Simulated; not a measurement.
Input

```yaml
crystal:
  lattice:
    - [2.8011389153, 0.0, 0.0]
    - [-1.4005694576, 2.4258574602, 0.0]
    - [0.0, 0.0, 4.6856411255]
  atoms:
    - { symbol: Au, position: [0.3333333333, 0.6666666667, 0.25] }
    - { symbol: Au, position: [0.6666666667, 0.3333333333, 0.75] }
hamiltonian:
  xc: lda
  pseudopotentials:
    kind: paw
    paw:
      Au: "pseudopotentials/Au.paw"
basis:
  ecutwfc: 420
  fft_grid_basis: typed
kpoints:
  mp_grid: { grid: [14, 14, 8], shift: [0, 0, 0] }
magnetization:
  spin_polarized: false
scf:
  occupations: { method: fermi_dirac, width: 0.1 }
  lower_state_search: "off"
output:
  stress: true
  write_density: true
  write_potential: true
  elf: true
  volumetric_format: npy
```

and its output:

```
Warning: the record states the generating functional pbe (its physics header spells it `PBE`), which answers neither for hamiltonian.xc's functional nor for the lda family's — results may be inconsistent (PPs are generated against a specific XC)
Engine: dft, aarch64-unknown-linux-gnu
Pseudopotentials: kind: paw
Pseudopotential: Au, paw, valence charge 19, recommended cutoff 420 eV (normal) 
Functional definition: SPW92
  exchange = slater_x
  correlation = pw_c
Crystal: 2 atoms, lattice volume = 31.840 Å³
Basis set: ecut = 420 eV, 627 PW (Γ)
Bands: 23, of which v1, the nominal top of the filled ones, is band 19 counted from 1 (18 counted from 0)
Symmetry: 24 space group operations
Space group: P63/mmc (ITA 194), of the structure as read, at distance tolerance 3.2e-5 Å
k-points: 120 of 1568
Non-local potential: Au, projectors of the file, l = 0: 3, l = 1: 2, l = 2: 2, l = 3: 1
PAW form: soft (Blöchl's): semilocal exchange-correlation on the pseudo side does not see the compensation charge
PAW frozen core: Au, regenerated for the run's functional, and the local potential with it (the file was generated under x = pbe(κ = 0.804, μ = 0.2195149727645171), c = pbe(β = 0.06672455060314922))
PAW one-centre angular grid: Au, 590 points (default); XC on 64 Gauss nodes
Initial density: superposition of atomic densities (neutral atoms: chi_scale 0, normalization atom), corrected by the library's trained network
Initial wavefunctions: pseudopotential atomic-orbital guess
Functional: x = slater, c = lda
SCF iter   1: F=—  HF=-25729.867152 eV  |F-HF|=—  |Δ(HF+E_count)|=         —  Δρ=8.95e-3  dr2=1.65e-2  ethr=1.77e-3  ⟨swp⟩=4.4  Hψ=10250  notcnv=0
SCF iter   2: F=—  HF=-25729.863671 eV  |F-HF|=—  |Δ(HF+E_count)|=   3.48e-3  Δρ=4.31e-3  dr2=3.21e-3  ethr=4.35e-5  ⟨swp⟩=1.9  Hψ=4846  notcnv=0
SCF iter   3: F=—  HF=-25729.862559 eV  |F-HF|=—  |Δ(HF+E_count)|=   1.11e-3  Δρ=6.79e-4  dr2=4.81e-5  ethr=8.46e-6  ⟨swp⟩=2.0  Hψ=3728  notcnv=0
SCF iter   4: F=—  HF=-25729.862560 eV  |F-HF|=—  |Δ(HF+E_count)|=   1.22e-6  Δρ=7.91e-5  dr2=7.50e-7  ethr=1.27e-7  ⟨swp⟩=2.3  Hψ=4419  notcnv=0
iter 5 did not close the SCF: its close was put off for the readings that it lacked (scf_convergence_deferred on its scf_iter line)
SCF iter   5: F=-25729.862560 eV  HF=-25729.862560 eV  |F-HF|=3.27e-9  |Δ(HF+E_count)|=   9.88e-8  Δρ=1.06e-5  dr2=2.77e-8  ethr=1.97e-9  ⟨swp⟩=2.5  Hψ=4904  notcnv=0
SCF iter   6: F=-25729.862560 eV  HF=-25729.862560 eV  |F-HF|=2.66e-10  |Δ(HF+E_count)|=   3.00e-9  Δρ=1.88e-6  dr2=8.83e-10  ethr=7.30e-11  ⟨swp⟩=4.5  Hψ=14625  notcnv=0
SCF 1 converged in 6 iterations: F = -25729.862560 eV  dr2 = 8.83e-10
SCF converged after 6 iterations
Free energy (F): -25729.862560 eV
Harris-Foulkes:  -25729.862560 eV  (|F-HF|=2.66e-10)
Internal energy: -25729.838785 eV  (E = F + TS)
E sigma→0 (E₀):  -25729.850673 eV
Entropy (-TS):   -0.023776 eV (-11.888 meV/atom)
Fermi energy:    22.197580 eV
--- Per-component energies (eV) ---
  E_band       = -366.170662
  E_kinetic    = 1213.404886
  E_local      = -3218.370371  (includes V_loc(G=0)·N_el)
  E_nonlocal   = 162.475392
  E_hartree    = 1381.311704
  E_xc         = -455.201148
  E_vxc        = -552.355642  (∫ρ·V_xc dr)
  E_paw        = -18846.854428  (= ΣΔE_a)
  E_vpaw       = -733.952429  (= ΣTr[D̂ρ^β])
  E_aug_tail   = 0.002676  (compensation charges beyond the density's cutoff)
  E_ewald      = -5967.652932
  E_core_change = 1.045435  (= ΣΔE_core)
  E_smearing   = -0.023776  (= −TS)
  E_closure    = 0.000000  (closes the sum)
  Σ components = -25729.862560   (vs F -25729.862560, Δ=0.00e0)
--- Stress (GPa, compression-positive) ---
        8.890099       0.000000       0.000000
        0.000000       8.890099       0.000000
        0.000000       0.000000       8.901338
  P = ⅓ Tr σ = 8.8938 GPa (88.938 kbar)
--- Band table (eV; the first three rows and the last of 120) ---
  k-point 0: bands = ["-83.6384", "-83.6237", "-35.0998", "-34.8747", "-34.8747", "-34.8374", "-34.8374", "-34.8334", "11.5165", "14.1199", "16.9525", "17.2444", "17.2444", "17.6078", "17.6078", "18.3784", "18.3784", "19.9600", "19.9600", "20.6882", "25.2487", "36.6618", "37.9294"]
  k-point 1: bands = ["-83.6379", "-83.6242", "-35.0898", "-34.8733", "-34.8733", "-34.8437", "-34.8388", "-34.8388", "11.6558", "14.1147", "16.9152", "17.2093", "17.2093", "17.5625", "17.5625", "18.4917", "18.4917", "19.9124", "19.9391", "19.9391", "26.2813", "36.3390", "38.2735"]
  k-point 2: bands = ["-83.6363", "-83.6258", "-35.0613", "-34.8729", "-34.8693", "-34.8693", "-34.8428", "-34.8428", "12.0577", "14.0604", "16.8276", "17.1541", "17.1541", "17.4477", "17.4477", "18.5692", "18.7690", "18.7690", "19.8603", "19.8603", "28.4162", "35.8621", "37.9755"]
  k-point 119: bands = ["-83.6169", "-83.6169", "-35.0719", "-35.0719", "-35.0163", "-35.0163", "-34.8940", "-34.8940", "15.6047", "15.6047", "16.3942", "16.3942", "17.1695", "17.1695", "18.2719", "18.2719", "20.0335", "20.0335", "26.3090", "26.3090", "27.0243", "27.0243", "29.6168"]
```

The run behind this (2 atoms in its input) took 2.7 s on 2 threads of Arm Neoverse V1. The host was shared, so the time is rough. The program was a development build.
